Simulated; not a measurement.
The calculation used DFT PBE, scalar-relativistic, plane waves, PAW. All cells share a 420 eV cutoff and Γ-centred k meshes spaced at most about 0.3 Å⁻¹ (about 0.25 or finer for metals, 2π included). No spin polarisation.

Temperature and zero-point effects are left out.

Question: Which of these relaxed structures of Sc3SbP2 is the lowest in energy?
A.

```
Sc Sb P
1.0
     3.70598    0.00000    0.00000
    -1.85299    3.20947    0.00000
     0.00000    0.00000   11.94287
Sc Sb P
3 1 2
Direct
  0.00000 0.00000 0.76099
  0.00000 0.00000 0.23900
  0.00000 0.00000 0.50000
  0.00000 0.00000 0.00000
  0.33333 0.66667 0.63819
  0.66667 0.33333 0.36181
```

B.

```
Sc Sb P
1.0
     1.88616    1.08898   10.13426
    -1.88616    1.08898   10.13426
     0.00000   -2.17795   10.13426
Sc Sb P
3 1 2
Direct
  0.12457 0.12457 0.12457
  0.55605 0.55605 0.55605
  0.98700 0.98700 0.98700
  0.72159 0.72159 0.72159
  0.83943 0.83943 0.83943
  0.27376 0.27376 0.27376
```

Answer: B. The other, A, lies 0.38 eV/atom higher. Forms: B R3m; A P-3m1. Counting P or Sb atoms around Sc (for each partner element, those within 1.25 times its shortest distance or 1.15 times the sum of covalent radii, where it is the nearest in units of that sum or under 1.3; a slash parts the counts of unlike sites): B has Sc 6; A has Sc 4/6. Origin: A, invented; B, invented, then shaken at random and relaxed again. Shaken at random and relaxed again, A falls into a cell with space group R-3m (No. 166), 0.32 eV/atom lower, so it is a saddle point or a shallow minimum.

Spin–orbit coupling, which can matter for Sb, is left out. Cells without such a test can be saddle points. Some types were kept out of the candidates beforehand, so the set may lack a known form.
